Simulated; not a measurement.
The calculation used DFT PBE, scalar-relativistic, plane waves, PAW. Cutoff 420 eV, Γ-centred meshes of about 0.25 Å⁻¹ or finer for metals and 0.3 Å⁻¹ for insulators (2π included), Gaussian smearing. No spin polarisation.

Temperature and zero-point effects are left out.

Compare these two cells of BiTe2O, each relaxed at this level.

A. Space group P4/nmm (No. 129), tetragonal, a = 3.919 Å, c = 13.493 Å. Bi has 4 O at 2.34 Å and 4 Te at 3.47 Å; Te on its first site is surrounded by 4 Te at 3.07 Å and 9 Te at 3.88–4.04 Å; Te on its second site has 4 Bi at 3.47 Å, 9 Te at 3.88–4.04 Å and 4 O at 3.90 Å; O is surrounded by 4 Bi at 2.34 Å, 4 O at 2.77 Å and 4 Te at 3.90 Å.

B. Space group I4/mmm (No. 139), tetragonal, a = 4.148 Å, c = 24.453 Å. Bi is surrounded by 4 O at 2.40 Å, 4 Te at 3.49 Å, 4 Bi at 3.79 Å, 4 Bi at 4.15 Å and 1 Te at 4.29 Å; Te on a site of symmetry mmm has 4 Te at 2.93 Å and 4 Te at 3.67 Å; Te on a site of symmetry 4mm has 4 Bi at 3.49 Å, 4 Te at 3.67 Å and 4 O at 3.72 Å; O has 4 Bi at 2.40 Å, 4 O at 2.93 Å and 4 Te at 3.72 Å.

Question: Which is lower in energy, and by how much?

Answer: A is lower, by 69 meV/atom. A has space group P4/nmm (No. 129), 25.9 Å³/atom and no gap on its mesh; B has space group I4/mmm (No. 139), 26.3 Å³/atom and no gap. Counting O or Te atoms around Bi (for each partner element, those within 1.25 times its shortest distance or 1.15 times the sum of covalent radii, where it is the nearest in units of that sum or under 1.3; a plus sign parts groups by distance over the sum of covalent radii), A has Bi 8 and B has Bi 8+1. B holds Te–Te nets (shortest 2.93 Å); in A the shortest Te–Te distance is 3.07 Å, near bonding range too. Both come from trial cells of a structure search, whose lowest cell (P2_1/m, 25.8 Å³/atom) lies 60 meV/atom below the lower of the two.

Weakly bound directions are ill-defined at this level, which has no dispersion term (P4/nmm, I4/mmm), and this can change margins and order among such cells. These runs have no spin–orbit coupling, which can matter for Bi and Te. With atoms moved at random, A (by 60 meV/atom) fell into a lower structure. B had no clear such test and can be a saddle point. Some candidate types were left out of the draw beforehand, so a known form may be missing.

Wall time of the runs, where recorded: PBE cell relaxation (3 runs, 8 atoms), 6 to 12 min each on one thread; PBE phonon run, 19 min on 3 threads. They ran on Intel Xeon Platinum 8259CL (Skylake/Cascade Lake). Launch command of the longest: `dft run input.yaml --threads 3 --pin off --max-ram 7680MiB --backend cpu --events-out ev --progress --plain --runs-dir out`. Each time covers all that its run computed. The hosts were shared with other jobs. The program was a development build.
